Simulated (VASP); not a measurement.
# C: cooling by molecular dynamics

C, P6_3/mmc (no. 194), 8 atoms in the cell. LDA, molecular dynamics; PAW potentials C (LDA set).

Ensemble: ramp; Target temperature (K): 1700; Final target temperature (K): 10; Thermostat: velocity scaling every step.

## Input

INCAR:
```
ALGO = Fast
EDIFF = 1E-5
ENCUT = 400
GGA = CA
IBRION = 0
ISIF = 2
ISMEAR = -1
ISYM = 0
KPAR = 4
LASPH = True
LCHARG = False
LREAL = Auto
LWAVE = False
MDALGO = 0
NBLOCK = 1
NELM = 60
NELMIN = 4
NSW = 218
POTIM = 1.0
PREC = Normal
RANDOM_SEED = 715725 0 0
SIGMA = 0.05
SMASS = -1
TEBEG = 1700
TEEND = 10
```

KPOINTS:
```
k-points
0
Gamma
  5 3 2
```

POSCAR:
```
C
1.0
    2.4610000000      0.0000000000      0.0000000000
    0.0000000000      4.2625770374      0.0000000000
    0.0000000000      0.0000000000      6.7080000000
C
8
Direct
    0.0000000000      0.0000000000      0.2500000000
    0.5000000000      0.5000000000      0.2500000000
    0.0000000000      0.0000000000      0.7500000000
    0.5000000000      0.5000000000      0.7500000000
    0.0000000000      0.3333333334      0.2500000000
    0.5000000000      0.8333333334      0.2500000000
    0.5000000000      0.1666666666      0.7500000000
    0.0000000000      0.6666666666      0.7500000000
```

Commands:
```
cat potpaw_LDA.64/C/POTCAR > POTCAR
mpirun -np 4 vasp_std > vasp.out
```

## Result

- Mean temperature (K): 851
- Rise of the mean potential energy above the start (meV/atom): 87.4
- Mean pressure (GPa): -4.37
- Electronic steps per ionic step after the first: 4.4

Course of the run:

| Time (fs) | Temperature (K) | Potential energy less the first (meV/atom) |
|---|---|---|
| 1 | 1692 | 0.0 |
| 17 | 1568 | 226.0 |
| 34 | 1436 | 110.5 |
| 50 | 1312 | 227.6 |
| 68 | 1173 | 101.2 |
| 85 | 1041 | 78.4 |
| 101 | 917 | 115.2 |
| 118 | 785 | 67.2 |
| 134 | 661 | 102.0 |
| 151 | 529 | 22.5 |
| 169 | 390 | 51.3 |
| 185 | 266 | 25.9 |
| 202 | 134 | 21.0 |
| 218 | 10 | 2.9 |

REPORT:
```
RANDOM_SEED =            715725                0                0

           RANDOM_SEED =            715725                0                0

           RANDOM_SEED =            715725                0                0

           RANDOM_SEED =            715725                0                0

           RANDOM_SEED =            715725                0                0

           RANDOM_SEED =            715725                0                0

           RANDOM_SEED =            715725                0                0

           RANDOM_SEED =            715725                0                0

           RANDOM_SEED =            715725                0                0

           RANDOM_SEED =            715725                0                0

           RANDOM_SEED =            715725                0                0

           RANDOM_SEED =            715725                0                0

           RANDOM_SEED =            715725                0                0

           RANDOM_SEED =            715725                0                0

           RANDOM_SEED =            715725                0                0

[... 101 lines left out ...]

           RANDOM_SEED =            715725                0                0

           RANDOM_SEED =            715725                0                0

           RANDOM_SEED =            715725                0                0

           RANDOM_SEED =            715725                0                0

           RANDOM_SEED =            715725                0                0

           RANDOM_SEED =            715725                0                0

           RANDOM_SEED =            715725                0                0

           RANDOM_SEED =            715725                0                0

           RANDOM_SEED =            715725                0                0

           RANDOM_SEED =            715725                0                0

           RANDOM_SEED =            715725                0
```

OSZICAR:
```
N       E                     dE             d eps       ncg     rms          rms(c)
DAV:   1     0.994986180546E+02    0.99499E+02   -0.14334E+04   672   0.115E+03
DAV:   2    -0.779687301150E+02   -0.17747E+03   -0.16771E+03   930   0.258E+02
DAV:   3    -0.861761242478E+02   -0.82074E+01   -0.81216E+01   802   0.584E+01
DAV:   4    -0.863096510067E+02   -0.13353E+00   -0.13340E+00   859   0.828E+00
DAV:   5    -0.863131538576E+02   -0.35029E-02   -0.35023E-02   841   0.127E+00    0.131E+01
RMM:   6    -0.821360674354E+02    0.41771E+01   -0.40757E+00   672   0.113E+01    0.753E+00
RMM:   7    -0.808668797125E+02    0.12692E+01   -0.69554E+00   677   0.151E+01    0.194E+00
RMM:   8    -0.809431136404E+02   -0.76234E-01   -0.81153E-01   672   0.538E+00    0.128E+00
RMM:   9    -0.808743486593E+02    0.68765E-01   -0.18560E-01   672   0.270E+00    0.183E-01
RMM:  10    -0.808777584706E+02   -0.34098E-02   -0.34870E-02   679   0.133E+00    0.142E-01
RMM:  11    -0.808800750310E+02   -0.23166E-02   -0.20422E-02   672   0.917E-01    0.313E-01
RMM:  12    -0.808799075629E+02    0.16747E-03   -0.33547E-03   690   0.435E-01    0.297E-01
[... left out ...]
    212 T=    57. E= -.80779279E+02 F= -.80830414E+02 E0= -.80830414E+02  EK= 0.51135E-01 SP= 0.00E+00 SK= 0.00E+00
    217 T=    18. E= -.80837325E+02 F= -.80853388E+02 E0= -.80853387E+02  EK= 0.16063E-01 SP= 0.00E+00 SK= 0.00E+00
[... last step whole ...]
       N       E                     dE             d eps       ncg     rms          rms(c)
DAV:   1    -0.808554764064E+02   -0.20886E-02   -0.14078E-04   862   0.394E-01    0.718E-03
RMM:   2    -0.808554839273E+02   -0.75209E-05   -0.76376E-05   610   0.641E-02    0.339E-03
RMM:   3    -0.808554845210E+02   -0.59371E-06   -0.65664E-06   368   0.194E-02    0.313E-03
RMM:   4    -0.808554845482E+02   -0.27140E-07   -0.12293E-06   287   0.768E-03
    218 T=    10. E= -.80846436E+02 F= -.80855485E+02 E0= -.80855484E+02  EK= 0.90483E-02 SP= 0.00E+00 SK= 0.00E+00
```

Limits: 218 fs of 8 atoms are too short for converged averages; the cell is only 2.5 Å across, so each atom moves in step with near copies of itself.

VASP 6.6.1 took 143 s on 4 cores (AMD EPYC 7R13 (Zen 3)), a shared host.
